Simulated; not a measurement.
Level of theory: DFT PBE, scalar-relativistic, plane waves, PAW. Cutoff 420 eV, Γ-centred meshes of about 0.25 Å⁻¹ or finer for metals and 0.3 Å⁻¹ for insulators (2π included), Gaussian smearing. No spin polarisation.

These are static total energies at zero pressure.

Two relaxed structures of LaNbO:

A.

```cif
data_structure
_symmetry_space_group_name_H-M 'P4/nmm:1'
_symmetry_Int_Tables_number 129
_cell_length_a 3.6047
_cell_length_b 3.6047
_cell_length_c 8.4253
_cell_angle_alpha 90.000
_cell_angle_beta 90.000
_cell_angle_gamma 90.000
_cell_volume 109.48
loop_
_atom_site_label
_atom_site_type_symbol
_atom_site_symmetry_multiplicity
_atom_site_Wyckoff_symbol
_atom_site_fract_x
_atom_site_fract_y
_atom_site_fract_z
_atom_site_occupancy
La1 La 2 c 0.50000 0.00000 0.83628 1
Nb1 Nb 2 c 0.00000 0.50000 0.56739 1
O1 O 2 c 0.00000 0.50000 0.83847 1
```

B.

```cif
data_structure
_symmetry_space_group_name_H-M 'P4/nmm:1'
_symmetry_Int_Tables_number 129
_cell_length_a 3.8370
_cell_length_b 3.8370
_cell_length_c 8.9155
_cell_angle_alpha 90.000
_cell_angle_beta 90.000
_cell_angle_gamma 90.000
_cell_volume 131.26
loop_
_atom_site_label
_atom_site_type_symbol
_atom_site_symmetry_multiplicity
_atom_site_Wyckoff_symbol
_atom_site_fract_x
_atom_site_fract_y
_atom_site_fract_z
_atom_site_occupancy
La1 La 2 c 0.50000 0.00000 0.85111 1
Nb1 Nb 2 c 0.00000 0.50000 0.54751 1
O1 O 2 a 0.50000 0.50000 0.00000 1
```

Question: Which would you expect to be lower, and how large is the difference?

Answer: A is lower, by 272 meV/atom. A has space group P4/nmm (No. 129), 18.2 Å³/atom and no gap on its mesh; B has space group P4/nmm (No. 129), 21.9 Å³/atom and no gap. Counting O atoms around La and Nb (those within 1.25 times the shortest such distance or 1.15 times the sum of covalent radii, 1.27 where that leaves under three; a plus sign parts nearer from farther groups; the shortest distance is added where it exceeds 1.18 times the sum of covalent radii), A has La 5, Nb 1 and B has La 4, Nb 4+4 from 4.5 Å. The denser one is the lower, and pressure would at first widen the difference. In A, around La lie 4 O at 2.55 Å, 1 O at 2.74 Å, 5 Nb at 3.40–3.41 Å and 8 La at 3.60–3.76 Å; around Nb lie 1 O at 2.28 Å, 4 Nb at 2.79 Å, 5 La at 3.40–3.41 Å and 4 Nb at 3.60 Å; around O lie 1 Nb at 2.28 Å, 4 La at 2.55 Å and 1 La at 2.74 Å. In B, La has 4 O at 2.33 Å, 1 Nb at 3.55 Å, 8 La at 3.80–3.84 Å and 4 Nb at 3.83 Å; Nb is surrounded by 4 Nb at 2.84 Å, 1 La at 3.55 Å, 4 La at 3.83 Å and 4 Nb at 3.84 Å; around O lie 4 La at 2.33 Å and 4 O at 2.71 Å. Both come from trial cells of a structure search.

A magnetic state wasn't ruled out in cells without spin, among them P4/nmm at 21.9 Å³/atom. With atoms moved at random, A came back. B had no clear such test and can be a saddle point.

Wall times, where recorded: PBE cell relaxation (2 runs, 6 atoms), 2 min each on one thread; PBE phonon run, 6.2 min on 3 threads. They ran on Arm Neoverse V1. Launch command of the longest: `dft run input.yaml --threads 3 --pin off --max-ram 7680MiB --backend cpu --events-out ev --progress --plain --runs-dir out`. The times give a sense of scale, and aren't a controlled comparison. The hosts were shared, and the program was a development build.
